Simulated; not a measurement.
Computed properties of CrAs

```yaml
crystal:
  lattice:
    - [0.00000, 2.82192, 2.82192]
    - [2.82192, 0.00000, 2.82192]
    - [2.82192, 2.82192, 0.00000]
  atoms:
    - { symbol: Cr, position: [0.00000, 0.00000, 0.00000] }
    - { symbol: As, position: [0.25000, 0.25000, 0.25000] }
```

Atoms are numbered in the order listed.

Conventional cell: a = 5.644 Å, b = 5.644 Å, c = 5.644 Å, α = 90.00°, β = 90.00°, γ = 90.00°. Cr (atom 1) is surrounded by 4 As at 2.44 Å. As (atom 2) has 4 Cr at 2.44 Å as nearest neighbours.

The cell was built from the zincblende type and relaxed in the same program, and has space group F-43m; it needn't be a known or the stable phase.

Other magnetic orders may lie lower; this is the state that the run reached.

Levels of theory: DFT, PBE, all-electron LAPW, scalar-relativistic; DFT, PBE, PAW with the program's default frozen-core files, scalar-relativistic; DFT, PBE, all-electron PAW with datasets made for the crystal, scalar-relativistic.

For LAPW: a Γ-centred 10×10×10 k mesh, Fermi–Dirac smearing of 0.05 eV, basis error target 0.25 meV/atom, spin-polarised from start moments Cr1 3 μB. PAW takes a cutoff of 420 eV at this cell. The crystal-made all-electron datasets (AE datasets) take a cutoff of 320 eV at this cell. The runs share mesh, smearing and spin set-up. Values come from LAPW unless marked.

```yaml
Band_gap: "none: bands cross the Fermi level, a metal"
Moments_in_the_spheres: Cr1 3.01, As2 -0.25 μB
Contact_hyperfine_fields_crystal-made_datasets: Cr1 2.0, As2 -16.9 T, core polarisation included, positive along the moment of the spin-up electrons
Löwdin_charges_with_0.09_e_of_the_cell_spilling_out_of_the_atomic_basis_so_their_sizes_and_signs_hang_on_that_basis: Cr1 0.57, As2 -0.48 e
Pressure_at_this_cell: 0.01 GPa
Volume_per_atom: 22.47 Å³
```

Predict this quantity. Moment of the cell.

3.00 μB.

Give the computed value. Density of states at the Fermi level (0.2 eV bin).

0.92 states/eV per cell.

Predict this quantity. Bader charges (from the PAW run).

Cr1 +0.88, As2 -0.88 e.

Run times: 3 timed runs behind this (inputs of 2 atoms) took 32 to 74 s of wall time each, on one thread (processor not recorded). Launch command: `dft run input.yaml --threads 1 --pin off --max-ram 3072MiB --backend cpu --events-out ev --progress --plain --runs-dir out`. The program was a development build.
